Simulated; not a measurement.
# BaF2, relaxed from a CdCl2-type start to space group Fm-3m (read at 0.02 Å)

Level of theory: DFT, PBE, scalar-relativistic, no spin polarisation; plane waves to 420 eV with PAW datasets, 10×10×10 k-mesh, Gaussian smearing of 0.05 eV. The datasets are the program's generated set soft_2.

```yaml
crystal:
  lattice:
    - [2.20786, 1.27471, 3.60875]
    - [-2.20786, 1.27471, 3.60875]
    - [0.00000, -2.54942, 3.60875]
  atoms:
    - { symbol: Ba, position: [0.00000, 0.00000, 0.00000] }
    - { symbol: F, position: [0.24993, 0.24993, 0.24993] }
    - { symbol: F, position: [0.75007, 0.75007, 0.75007] }
```

The start was a prototype's sites filled with these elements; the Crystallography Open Database holds the compound in this structure.

The run above is the reference. The same cell was run again with other input settings; several of them aren't fit for production, so the rows show the settings' effect and aren't properties of the material.

| keys changed | outcome | ΔE (meV/atom) | P (GPa) | gap on the mesh (eV) | cell moment (μB) | largest force component (eV/Å) | SCF iterations | rough core-seconds | new warnings |
| --- | --- | --- | --- | --- | --- | --- | --- | --- | --- |
| none (reference) | converged | 0.0 | 0.0 | 6.73 | – | 0.001 | – | – | – |
| scf.mixing.preconditioner: "local_kerker"; hamiltonian.xc: "pbe" → "r2scan" | converged | – | -1.4 | 7.31 | – | 0.001 | 6 | 11 | cutoff below recommended |
| hamiltonian.pseudopotentials: {"kind": "nc", "accuracy": "standard"}; scf.initial_density.chi_scale: 0.1 | converged | – | 0.6 | 6.25 | – | 0.001 | 10 | 7 | cutoff below recommended |
| basis.xc_grid: 4; scf.mixing.algorithm: "anderson"; scf.mixing.beta: 0.3; scf.mixing.ndim: 8; scf.occupations.width: 0.05 → null; scf.occupations.method: "gaussian" → "tetrahedron" | converged | 0.0 | 0.0 | 6.73 | – | 0.001 | 6 | 7 | band table not solved further; tetrahedron derivatives may miss energy slope |
| scf.mixing.algorithm: "anderson"; scf.mixing.beta: 0.2 | converged | 0.0 | 0.0 | 6.73 | – | 0.001 | 7 | 5 | – |

These changes also left energy (to 0.1 meV/atom), pressure, gap, moment and forces as in the reference: scf.algorithm: "density_mixing"; crystal.symmetry: {"detect": false}; scf.convergence.dr2_threshold: 0.0001 | scf.occupations.width: 0.05 → null; scf.occupations.method: "gaussian" → "tetrahedron_uncorrected" | basis.ecutrho_ratio: 4 → 6 | scf.mixing.algorithm: "msr1"; scf.mixing.beta: 0.2.

ΔE is the energy with the smearing extrapolated to zero. It is left out where the change alters the Hamiltonian or the spin treatment. The varied runs start from atomic densities (corrected by the program's trained start where that serves), with the default search for lower states unless a row changes it.

**Question.** What happens with these changes: kpoints.mp_grid.grid: [10, 10, 10] → [3, 3, 3]?

**Answer.** outcome converged, ΔE (meV/atom) -0.1, P (GPa) 0.0, gap on the mesh (eV) 6.80, largest force component (eV/Å) 0.001, SCF iterations 7, rough core-seconds 0.7.

Other pseudopotential files need their own cutoff; where it is too low, pressure and moments show the cutoff and not the files.

Of the reference: Semilocal functionals underestimate band gaps, commonly by a third or more. No spin–orbit coupling, a notable omission for heavy elements.

Hardware for the timed runs behind this: 2 threads of Arm Neoverse V2. The hosts were shared, and the program was a development build.
